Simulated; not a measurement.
The calculation used DFT PBE, scalar-relativistic, plane waves, PAW. Settings: cutoff 420 eV, Γ-centred meshes spaced at most about 0.3 Å⁻¹, and about 0.25 Å⁻¹ or finer for metals (2π included), Gaussian smearing. No spin polarisation.

All energies are static (0 K, no zero-point motion).

Two forms of Sn₃Se₂ were relaxed alike.

A.

Space group P4/mbm (No. 127). a = 8.238 Å, b = 8.238 Å, c = 4.101 Å, α = 90.00°, β = 90.00°, γ = 90.00°
```csv
atom,site,symmetry,x,y,z
Sn,4h,m.2m,0.3315,0.1685,0.5000
Sn,2a,4/m..,0.0000,0.0000,0.0000
Se,4g,m.2m,0.1611,0.3389,0.0000
```

B.

Space group P4/nmm:1 (No. 129). a = 4.282 Å, b = 4.282 Å, c = 15.564 Å, α = 90.00°, β = 90.00°, γ = 90.00°
```tsv
atom	site	symmetry	x	y	z
Sn	2c	4mm	0.0000	0.5000	0.3940
Sn	2c	4mm	0.0000	0.5000	0.7933
Sn	2a	-4m2	0.5000	0.5000	0.0000
Se	2c	4mm	0.0000	0.5000	0.6112
Se	2c	4mm	0.0000	0.5000	0.2136
```

Question: Which form is favoured at zero pressure, and by what margin per atom?

Answer: B is lower, by 107 meV/atom. A has space group P4/mbm (No. 127), 27.8 Å³/atom and no gap on its mesh; B has space group P4/nmm (No. 129), 28.5 Å³/atom and no gap. Counting Se atoms around Sn (those within 1.25 times the shortest such distance or 1.15 times the sum of covalent radii, 1.27 where that leaves under three; the shortest distance is added where it exceeds 1.18 times the sum of covalent radii; a slash parts the counts of unlike sites), A has Sn 4 from 3.1 Å/2+4 and B has Sn 4 from 4.0 Å/5/5+1. In A, around Sn on a site of symmetry m2m lie 2 Se at 2.85 Å and 4 Se at 3.40 Å; Sn on a site of symmetry 4/m has 4 Se at 3.09 Å; Se has 2 Sn at 2.85 Å, 2 Sn at 3.09 Å and 4 Sn at 3.40 Å. In B, around Sn on a site of symmetry 4mm lie 1 Se at 2.81 Å, 4 Se at 3.03 Å and 1 Se at 3.38 Å; around Sn on a second site of symmetry 4mm lie 1 Se at 2.83 Å and 4 Se at 3.03 Å; Se on its first site has 1 Sn at 2.83 Å, 4 Sn at 3.03 Å and 1 Sn at 3.38 Å; 2 more sites not described. Both come from invented guesses. The lowest form computed isn't among them: it has space group Cm (No. 8), 28.5 Å³/atom and lies 53 meV/atom below the best shown.

No dispersion correction is applied, so the spacing and binding between layers, chains or molecules are poorly described (P4/nmm), and this can change margins and order among such cells. Cells relaxed within their symmetry can be saddle points. Some types were kept out of the candidates beforehand, so the set may lack a known form.
